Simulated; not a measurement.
# Band table of AgSbTe₂

```
CELL_PARAMETERS angstrom
2.16872 1.25211 6.96381
-2.16872 1.25211 6.96381
0.00000 -2.50422 6.96381
ATOMIC_POSITIONS crystal
Ag 0.50000 0.50000 0.50000
Sb 0.00000 0.00000 0.00000
Te 0.24638 0.24638 0.24638
Te 0.75362 0.75362 0.75362
```

The cell comes from a relaxation on PAW files under the same functional, begun from a database entry that needn't be the ground state.

Computed with an electronic-structure code; functional r²SCAN, scalar-relativistic. Settings: a Γ-centred 10×10×10 k mesh, Fermi–Dirac smearing of 0.05 eV, no spin polarisation. Methods: LAPW: all electrons, basis error target 0.5 meV/atom.

Spin–orbit coupling is left out, which matters for the heavy atoms.

Path points, in fractions of the reciprocal vectors: Γ (0.000, 0.000, 0.000), T (0.500, 0.500, 0.500), H2 (0.812, 0.188, 0.500), H0 (0.500, -0.188, 0.188), L (0.500, 0.000, 0.000), S0 (0.344, -0.344, 0.000), S2 (0.656, 0.000, 0.344), F (0.500, 0.000, 0.500). The distance column jumps between branches of the path. Levels in eV from the Fermi level; bands 32 to 52, counted from the lowest band of the run. The gap is zero, the pressure -0.02 GPa.

```
# k(1/Å) point b32 b33 b34 b35 b36 b37 b38 b39 b40 b41 b42 b43 b44 b45 b46 b47 b48 b49 b50 b51 b52
0.000 Γ -13.50 -11.70 -8.77 -4.90 -4.90 -4.45 -4.30 -4.30 -2.24 -2.13 -2.13 -1.94 -0.77 -0.77 0.91 0.91 0.98 4.00 5.77 6.08 6.08
0.064 - -13.49 -11.73 -8.72 -4.90 -4.90 -4.47 -4.30 -4.30 -2.43 -2.12 -2.12 -1.74 -0.80 -0.80 0.94 0.94 0.96 4.05 5.61 6.07 6.07
0.129 - -13.46 -11.81 -8.61 -4.90 -4.90 -4.52 -4.30 -4.30 -2.71 -2.09 -2.09 -1.44 -0.88 -0.88 0.90 1.04 1.04 4.18 5.31 6.02 6.02
0.193 - -13.42 -11.93 -8.44 -4.90 -4.90 -4.60 -4.30 -4.30 -2.95 -2.04 -2.04 -1.15 -1.00 -1.00 0.80 1.16 1.16 4.36 5.02 5.89 5.89
0.258 - -13.36 -12.06 -8.24 -4.90 -4.90 -4.72 -4.31 -4.31 -3.14 -1.97 -1.97 -1.13 -1.13 -0.87 0.69 1.30 1.30 4.45 4.90 5.69 5.69
0.322 - -13.31 -12.17 -8.06 -4.91 -4.91 -4.84 -4.31 -4.31 -3.28 -1.89 -1.89 -1.26 -1.26 -0.64 0.57 1.43 1.43 4.34 5.04 5.49 5.49
0.387 - -13.26 -12.26 -7.93 -4.94 -4.91 -4.91 -4.31 -4.31 -3.36 -1.82 -1.82 -1.37 -1.37 -0.46 0.47 1.51 1.51 4.22 5.21 5.36 5.36
0.451 T -13.24 -12.29 -7.88 -4.98 -4.91 -4.91 -4.31 -4.31 -3.38 -1.78 -1.78 -1.42 -1.42 -0.39 0.42 1.54 1.54 4.17 5.27 5.31 5.31
0.580 - -13.19 -12.25 -7.97 -4.94 -4.89 -4.84 -4.32 -4.32 -3.40 -2.35 -2.24 -1.42 -1.26 -0.07 0.88 1.36 1.46 4.38 4.47 5.52 5.73
0.709 - -13.04 -12.14 -8.20 -4.90 -4.80 -4.70 -4.39 -4.36 -3.56 -2.99 -2.82 -1.58 -1.26 -0.20 1.14 1.64 1.68 4.21 4.68 5.22 5.69
0.838 - -12.80 -11.98 -8.55 -4.90 -4.71 -4.68 -4.52 -4.45 -3.94 -3.25 -2.92 -1.87 -1.43 -0.81 0.60 2.19 2.50 4.69 4.80 4.82 5.57
0.967 - -12.49 -11.79 -8.97 -5.13 -4.96 -4.81 -4.48 -4.45 -4.08 -3.06 -2.80 -2.27 -1.95 -1.18 0.07 2.57 3.16 4.70 4.74 5.46 5.83
1.096 - -12.13 -11.61 -9.40 -5.48 -5.19 -4.89 -4.46 -4.41 -4.08 -2.95 -2.83 -2.53 -2.31 -1.40 -0.23 2.90 3.41 4.83 4.83 5.86 6.28
1.225 - -11.78 -11.50 -9.77 -5.62 -5.27 -5.02 -4.47 -4.39 -4.07 -3.43 -3.26 -2.45 -2.13 -1.36 -0.11 3.14 3.23 5.09 5.11 5.66 6.82
1.354 H2 -11.54 -11.48 -9.98 -5.49 -5.20 -5.18 -4.47 -4.43 -4.08 -3.90 -3.58 -2.46 -2.33 -0.79 0.41 2.70 3.08 5.12 5.53 5.96 6.99
1.674 H0 -11.54 -11.48 -9.98 -5.49 -5.20 -5.18 -4.47 -4.43 -4.08 -3.90 -3.58 -2.46 -2.33 -0.79 0.41 2.70 3.08 5.12 5.53 5.96 6.99
1.752 - -11.50 -11.49 -9.99 -5.38 -5.27 -5.04 -4.50 -4.47 -4.09 -4.08 -3.69 -2.51 -2.49 -0.38 0.87 2.29 2.79 5.12 5.87 6.37 6.45
1.830 - -11.54 -11.52 -9.92 -5.47 -5.15 -4.84 -4.57 -4.47 -4.17 -4.05 -3.74 -2.70 -2.52 -0.04 1.39 1.91 2.35 5.20 5.82 6.28 6.81
1.908 - -11.59 -11.58 -9.82 -5.59 -5.11 -4.75 -4.53 -4.37 -4.12 -3.96 -3.71 -2.88 -2.55 0.01 1.72 1.77 2.02 5.31 5.31 6.64 6.76
1.986 - -11.65 -11.64 -9.72 -5.70 -5.15 -4.85 -4.35 -4.29 -3.92 -3.89 -3.50 -3.04 -2.55 -0.33 1.13 2.00 2.55 4.89 5.44 6.63 6.92
2.064 - -11.71 -11.68 -9.64 -5.78 -5.21 -4.93 -4.25 -4.25 -3.87 -3.55 -3.16 -3.16 -2.52 -0.86 0.52 2.38 3.05 4.57 5.62 6.55 7.01
2.141 - -11.75 -11.71 -9.59 -5.83 -5.25 -4.99 -4.24 -4.19 -3.87 -3.31 -3.06 -2.92 -2.38 -1.40 0.01 2.73 3.41 4.33 5.92 6.52 6.94
2.219 L -11.76 -11.72 -9.57 -5.84 -5.26 -5.01 -4.24 -4.18 -3.87 -3.32 -2.85 -2.85 -2.26 -1.67 -0.21 2.88 3.54 4.24 6.24 6.52 6.62
2.341 - -12.07 -11.53 -9.48 -5.71 -5.22 -4.99 -4.27 -4.20 -3.87 -3.77 -2.82 -2.37 -2.20 -1.57 -0.10 2.82 3.36 4.29 5.94 6.45 6.61
2.462 - -12.43 -11.47 -9.24 -5.37 -5.11 -4.96 -4.48 -4.25 -4.05 -3.85 -2.75 -2.03 -1.98 -1.20 0.28 2.66 2.88 4.40 5.35 6.46 6.54
2.584 - -12.79 -11.50 -8.99 -5.08 -4.95 -4.92 -4.56 -4.30 -4.05 -3.71 -2.63 -1.84 -1.78 -0.76 0.93 2.17 2.38 4.55 4.77 6.35 6.38
2.705 - -13.09 -11.57 -8.81 -5.07 -4.89 -4.73 -4.40 -4.33 -3.90 -3.20 -2.47 -1.80 -1.49 -0.43 1.03 1.93 1.97 4.34 4.80 6.14 6.20
2.826 - -13.31 -11.64 -8.75 -5.01 -4.89 -4.55 -4.35 -4.32 -3.56 -2.38 -2.31 -1.78 -1.18 -0.50 0.60 1.51 1.94 4.44 5.10 5.82 6.10
2.948 - -13.45 -11.68 -8.76 -4.93 -4.90 -4.47 -4.32 -4.31 -2.97 -2.18 -1.95 -1.42 -1.16 -0.90 0.77 1.09 1.39 4.30 5.44 5.93 6.08
3.069 Γ -13.50 -11.70 -8.77 -4.90 -4.90 -4.45 -4.30 -4.30 -2.24 -2.13 -2.13 -1.94 -0.77 -0.77 0.91 0.91 0.98 4.00 5.77 6.08 6.08
3.212 - -13.43 -11.67 -8.76 -4.94 -4.90 -4.48 -4.32 -4.31 -3.12 -2.20 -1.94 -1.29 -1.22 -1.03 0.85 0.98 1.60 4.41 5.35 5.93 6.02
3.354 - -13.24 -11.60 -8.78 -5.03 -4.94 -4.59 -4.37 -4.32 -3.74 -2.68 -2.31 -1.81 -1.29 -0.39 0.98 1.12 2.28 4.64 4.95 5.71 6.05
3.496 - -12.93 -11.50 -8.89 -5.11 -5.11 -4.64 -4.45 -4.33 -3.97 -3.49 -2.69 -2.68 -0.87 0.01 1.34 1.42 2.11 3.99 4.94 6.18 6.22
3.639 - -12.53 -11.42 -9.17 -5.15 -5.14 -4.63 -4.53 -4.37 -4.14 -4.03 -3.43 -3.10 -0.58 0.14 1.59 1.71 1.76 3.63 5.13 6.02 6.73
3.781 - -12.08 -11.39 -9.55 -5.16 -5.07 -4.64 -4.62 -4.44 -4.44 -4.02 -3.77 -3.48 -0.83 0.04 1.56 1.79 1.97 3.92 5.49 5.94 6.73
3.924 - -11.67 -11.43 -9.88 -5.26 -5.24 -4.88 -4.54 -4.45 -4.21 -4.07 -3.71 -3.48 -1.46 -0.31 1.33 1.87 2.63 4.54 5.88 6.12 6.92
4.066 S0 -11.52 -11.48 -9.99 -5.38 -5.29 -5.11 -4.54 -4.44 -4.09 -4.07 -3.41 -2.78 -2.14 -0.85 1.17 1.81 3.28 5.09 5.84 6.07 6.59
4.372 S2 -11.52 -11.48 -9.99 -5.38 -5.29 -5.11 -4.54 -4.44 -4.09 -4.07 -3.41 -2.78 -2.14 -0.85 1.17 1.81 3.28 5.09 5.84 6.07 6.59
4.436 - -11.57 -11.48 -9.96 -5.35 -5.34 -5.14 -4.55 -4.45 -4.12 -4.06 -3.12 -2.40 -2.39 -1.14 1.12 1.75 3.37 4.98 5.53 6.07 6.83
4.501 - -11.61 -11.51 -9.90 -5.42 -5.24 -5.11 -4.57 -4.46 -4.14 -4.04 -2.97 -2.43 -2.04 -1.43 1.09 1.68 3.23 4.56 5.44 6.17 7.08
4.565 - -11.66 -11.56 -9.84 -5.50 -5.08 -5.05 -4.58 -4.48 -4.15 -4.03 -3.11 -2.12 -1.98 -1.44 1.08 1.61 2.88 4.16 5.20 6.39 7.35
4.630 - -11.70 -11.61 -9.79 -5.57 -4.98 -4.87 -4.59 -4.47 -4.16 -4.00 -3.31 -2.29 -1.69 -1.13 1.11 1.55 2.40 3.84 4.83 6.70 7.65
4.694 - -11.72 -11.65 -9.75 -5.62 -4.91 -4.70 -4.60 -4.41 -4.17 -3.96 -3.48 -2.66 -1.25 -0.85 1.16 1.48 1.92 3.60 4.45 7.02 7.95
4.759 - -11.74 -11.67 -9.73 -5.65 -4.85 -4.64 -4.61 -4.26 -4.17 -3.88 -3.60 -3.01 -0.87 -0.67 1.24 1.34 1.61 3.46 4.15 7.26 8.18
4.823 F -11.75 -11.68 -9.72 -5.66 -4.83 -4.63 -4.61 -4.20 -4.17 -3.78 -3.64 -3.20 -0.70 -0.60 1.20 1.27 1.55 3.42 4.04 7.35 8.26
```

Run time: the run behind this (4 atoms in its input) took 2.4 min on one thread of Intel Xeon Platinum 8488C (Sapphire Rapids), with a peak memory of 1.6 GiB. The command was `dft run input.yaml --threads 1 --pin off --max-ram 3072MiB --backend cpu --events-out ev --progress --plain --runs-dir out`. The host was shared with other jobs. The program was a development build.
